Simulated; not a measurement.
**7 guesses for Sr2Ge2As and where they end**

The calculation used DFT PBE, scalar-relativistic, plane waves, PAW. All cells share a 420 eV cutoff and Γ-centred k meshes spaced at most about 0.3 Å⁻¹ (about 0.25 or finer for metals, 2π included). No spin polarisation in the final relaxations.

Each guess was relaxed in cell and atoms at zero pressure, within the symmetry of its start. All energies are static (0 K, no zero-point motion). Coordination counts Ge or Sr atoms around As (for each partner element, those within 1.25 times its shortest distance or 1.15 times the sum of covalent radii, where it is the nearest in units of that sum or under 1.3; a plus sign parts groups by distance over the sum of covalent radii).

| guess | made from | start group | V start (Å³/atom) | end group | V end (Å³/atom) | coordination at the end | gap on mesh (eV) | E over the lowest end (meV/atom) |
| --- | --- | --- | --- | --- | --- | --- | --- | --- |
| 1 | Er2Mg2Ru type | I4/mmm | 30.2 | ? | ? | ? | ? | ? |
| 2 | Tb2CdNi2 type | Cmmm | 25.9 | Cmmm | 26.4 | As 10 | 0 | 14 |
| 3 | NdSi2Au2 type | I4/mmm | 23.2 | I4/mmm | 27.3 | As 8 | 0 | 104 |
| 4 | Sr2ZnAs2 type | P-6m2 | 28.5 | P-6m2 | 30.6 | As 9 | 0 | 282 |
| 5 | random cell | P4mm | 26.4 | P4mm | 32.7 | As 8 | 0 | 767 |
| 6 | Pr2SeO2 type | P-3m1 | 22.8 | P-3m1 | 30.0 | As 6 | 0 | 0 |
| 7 | random cell | P-3m1 | 24.1 | P-3m1 | 34.6 | As 8 | 0 | 302 |

Guess 1 as it starts:

```cif
data_structure
_symmetry_space_group_name_H-M 'I4/mmm'
_symmetry_Int_Tables_number 139
_cell_length_a 3.6622
_cell_length_b 3.6622
_cell_length_c 22.5291
_cell_angle_alpha 90.000
_cell_angle_beta 90.000
_cell_angle_gamma 90.000
_cell_volume 302.15
loop_
_atom_site_label
_atom_site_type_symbol
_atom_site_symmetry_multiplicity
_atom_site_Wyckoff_symbol
_atom_site_fract_x
_atom_site_fract_y
_atom_site_fract_z
_atom_site_occupancy
Sr1 Sr 4 e 0.50000 0.50000 0.29864 1
Ge1 Ge 4 e 0.50000 0.50000 0.07867 1
As1 As 2 a 0.00000 0.00000 0.00000 1
```

Task: Fill in the missing row: what does this guess relax into, and where does it rank?

Result: It ends in space group I4/mmm (No. 139), with a = 3.876 Å, c = 19.545 Å, 29.4 Å³/atom and no gap. It lies 0.48 eV/atom over the lowest end, above guess 7 and below guess 5. Counting Ge or Sr atoms around As, this end has As 2+8 and the lowest (guess 6) has As 6. This end holds Ge–Ge pairs (shortest 2.46 Å); in the lowest (guess 6) the shortest Ge–Ge distance is 2.66 Å, near bonding range too.

```cif
data_structure
_symmetry_space_group_name_H-M 'I4/mmm'
_symmetry_Int_Tables_number 139
_cell_length_a 3.8759
_cell_length_b 3.8759
_cell_length_c 19.5450
_cell_angle_alpha 90.000
_cell_angle_beta 90.000
_cell_angle_gamma 90.000
_cell_volume 293.62
loop_
_atom_site_label
_atom_site_type_symbol
_atom_site_symmetry_multiplicity
_atom_site_Wyckoff_symbol
_atom_site_fract_x
_atom_site_fract_y
_atom_site_fract_z
_atom_site_occupancy
Sr1 Sr 4 e 0.50000 0.50000 0.34069 1
Ge1 Ge 4 e 0.50000 0.50000 0.06281 1
As1 As 2 a 0.00000 0.00000 0.00000 1
```

Energies over the elements count from the elements' standard structures at the same level, with no fitted energy shifts.

Task: Is the lowest end bound against the elements?

Result: Yes: its formation energy is −0.65 eV/atom. Whether it is stable depends on the other phases of the system, which aren't compared here.

For metals, differences of a few meV/atom aren't resolved. A magnetic state wasn't ruled out in cells without spin, among them P-3m1 at 30.0 Å³/atom, Cmmm, I4/mmm at 27.3 Å³/atom, P-6m2, P-3m1 at 34.6 Å³/atom and others. The reference form of As is held partly by dispersion forces, which this level lacks. Cells relaxed within their symmetry can be saddle points. A lower structure may well exist outside this small set. Some candidate types were left out of the draw beforehand, so a known form may be missing.

Cost: 7 of the runs behind this (PBE cell relaxation; inputs of 5 atoms) needed 2 to 11 min of wall time each (median 4.5 min), on one thread of Intel Xeon Platinum 8259CL (Skylake/Cascade Lake). Launch command: `dft run input.yaml --threads 1 --pin off --max-ram 2560MiB --backend cpu --events-out ev --progress --plain --runs-dir out`. The hosts were shared, so the times are rough. The program was a development build.
